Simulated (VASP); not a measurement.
Write the native input for VASP 6.6.1 that does the following.

```
Task                   : single point
Functional             : PBE
Dispersion             : D3(BJ)
Potentials or basis    : VASP PAW PBE potentials, release 64 (Pt, S)
Cutoff                 : 520 eV
k mesh                 : 9 × 9 × 1
Occupations            : gaussian, width 0.02 eV
Spin                   : no spin polarisation
Dipole correction      : yes
Further INCAR settings : ALGO = Normal; EDIFF = 1e-06; NBANDS = 18
```

The structure of PtS2 lies in POSCAR:

```
PtS2
1.0
    3.5412334610      0.0000000000      0.0000000000
   -1.7706167305      3.0667981380      0.0000000000
    0.0000000000      0.0000000000     32.0000000000
Pt S
1 2
Direct
    0.0000000000      0.0000000000      0.5000000000
    0.3333333333      0.6666666667      0.5388108546
    0.6666666667      0.3333333333      0.4611891454
```

The cell was built by a generator and needn't be a form met in nature.

These files were run (other wordings do the same):

INCAR

```
PREC = Accurate
ENCUT = 520
EDIFF = 1E-6
ISMEAR = 0
SIGMA = 0.02
LREAL = F
LASPH = T
NELM = 60
ALGO = Normal
ISIF = 2
LWAVE = F
LCHARG = F
LDIPOL = T
IDIPOL = 3
DIPOL = 0.5 0.5 0.500
GGA = PE
IVDW = 12
NBANDS = 18
```

KPOINTS

```
regular mesh
0
Gamma
  9 9 1
```

Potentials or basis: VASP PAW PBE potentials, release 64 (Pt, S).

Command:

```bash
$ cat potpaw_PBE.64/Pt/POTCAR potpaw_PBE.64/S/POTCAR > POTCAR
$ mpirun -np 1 vasp_std > vasp.out
```

It gave:

* Largest force: 0.039 eV/Å
* Band gap on the k mesh: 1.84 eV, indirect (least direct gap 1.92 eV)
* Dispersion energy per atom: -0.276 eV

Caveat: spin-orbit coupling is left out, which moves the levels of the heavy elements.

Wall time 2.4 min on 1 thread of Intel(R) Xeon(R) Platinum 8259CL CPU @ 2.50GHz (Skylake/Cascade Lake), on a shared host, peak memory 0.49 GiB.
